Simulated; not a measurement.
**RhTe in the rocksalt structure**

Level of theory: DFT, r²SCAN, scalar-relativistic, no spin polarisation; plane waves to 500 eV with PAW datasets, Γ-centred 10×10×10 mesh, 0.05 eV Gaussian smearing. The datasets are the program's generated set soft_2.

```
Rh Te
1.0
     0.00000    2.72435    2.72435
     2.72435    0.00000    2.72435
     2.72435    2.72435    0.00000
Rh Te
1 1
Direct
  0.50000 0.50000 0.50000
  0.00000 0.00000 0.00000
```

This is a trial structure; measured cells of the compound in the Crystallography Open Database are in space group P63/mmc.

The run above is the reference. The same cell was run again with other input settings; several of them aren't fit for production, so the rows show the settings' effect and aren't properties of the material.

```tsv
keys changed	outcome	ΔE (meV/atom)	P (GPa)	gap on the mesh (eV)	cell moment (μB)	largest force component (eV/Å)	SCF iterations	rough core-seconds	new warnings
none (reference)	converged	0.0	0.0	metal	–	0.000	–	–	–
scf.occupations.method: "gaussian" → "methfessel_paxton"; scf.occupations.width: 0.05 → 0.1	converged	-0.2	0.0	metal	–	0.000	7	7	–
scf.n_extra_bands: 1; basis.ecutwfc: 500 → "58.8 Ry"	converged	-1.2	0.0	metal	–	0.000	7	11	–
scf.occupations.method: "gaussian" → "methfessel_paxton"	converged	0.1	0.0	metal	–	0.000	7	5	–
accuracy: "medium"; scf.mixing.preconditioner: "resta"	converged	0.0	0.0	metal	–	0.000	7	7	–
```

These changes also left energy (to 0.1 meV/atom), pressure, gap, moment and forces as in the reference: scf.mixing.preconditioner: "none"; scf.mixing.algorithm: "anderson"; scf.mixing.beta: 0.3; scf.mixing.ndim: 2.

ΔE is the energy with the smearing extrapolated to zero. It is left out where the change alters the Hamiltonian or the spin treatment. The varied runs start from atomic densities (corrected by the program's trained start where that serves), with the default search for lower states unless a row changes it.

(1) What happens with these changes: basis.ecutwfc: 500 → "14.7 Ry"?

(2) What happens with these changes: kpoints.mp_grid.grid: [10, 10, 10] → [12, 12, 12]; scf.n_extra_bands: 1; hamiltonian.dispersion: "d3bj"?

Answers:

(1) outcome converged, ΔE (meV/atom) 9167.0, P (GPa) -12.8, gap on the mesh (eV) metal, largest force component (eV/Å) 0.000, SCF iterations 8, rough core-seconds 1.9, new warnings cutoff below recommended.

(2) outcome converged, P (GPa) -2.3, gap on the mesh (eV) metal, largest force component (eV/Å) 0.000, SCF iterations 7, rough core-seconds 8, new warnings dispersion damping borrowed.

The pair part of a dispersion correction pulls inward (a three-body part mostly pushes out), and in metals and ionic crystals with large ions it often overbinds.

1 further run (cut off, refused for memory, with changed atoms or starts, or in doubt) is left out.

Of the reference: For elements this heavy, spin–orbit coupling would shift levels and gaps; it isn't included here. The cell is a metal with an odd number of electrons, and spin polarisation wasn't tried.

Hardware for the timed runs behind this: 2 threads of Arm Neoverse V2. The hosts were shared, and the program was a development build.
